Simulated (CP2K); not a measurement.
Crystal: TiO.

```
Ti O
1.0
     3.49211    0.00000    0.00000
     1.74605    3.02425    0.00000
     1.74605    1.00808    2.85129
Ti O
1 1
Direct
  0.00000 0.00000 0.00000
  0.25000 0.25000 0.25000
```

The cell comes from a database or a generator and needn't be the stable form of this composition.

Base run:

- Program: CP2K 2026.2
- Functional: PBE
- Potentials or basis: POTENTIAL_UZH Ti GTH-PBE-q12, O GTH-PBE-q6; TZVP-MOLOPT-PBE-GTH basis
- Density cutoff: 11565 eV
- k mesh: 9 × 9 × 9
- Occupations: fermi-dirac, width 0.05 eV
- Spin: no spin polarisation

Its results: band gap on the k mesh none (metal or under the smearing width); pressure -21.2 GPa.

After a change of settings the same cell gave: band gap on the k mesh none (metal or under the smearing width); pressure -28.6 GPa. Which change was it?
A. functional from PBE to PBEsol
B. functional from PBE to LDA
C. functional from PBE to WC
D. functional from PBE to r2SCAN

B.

LDA binds more tightly than PBE, so the same cell stands under less pressure.

Caveats: the basis of atomic orbitals isn't converged, which shifts pressures, moduli and gaps; semilocal functionals often make such compounds metallic where correlation or magnetic order opens a gap, which also shifts bond lengths; the potentials were made for another functional, which shifts forces and pressure (some runs); the pressure on the cell as given is tens of GPa (some runs).

Cost: 7 timed runs behind this (inputs of 2 atoms) took 51 s to 2.9 min of wall time each (median 56 s), on one thread of Arm Neoverse V1. Of these: LDA band structure, 51 s; PBEsol band structure, 54 s; WC band structure, 54 s; PBE band structure, 56 s; r2SCAN band structure, 2.9 min. The times give a sense of scale, and aren't a controlled comparison. The hosts were shared with other jobs, which can slow a run.
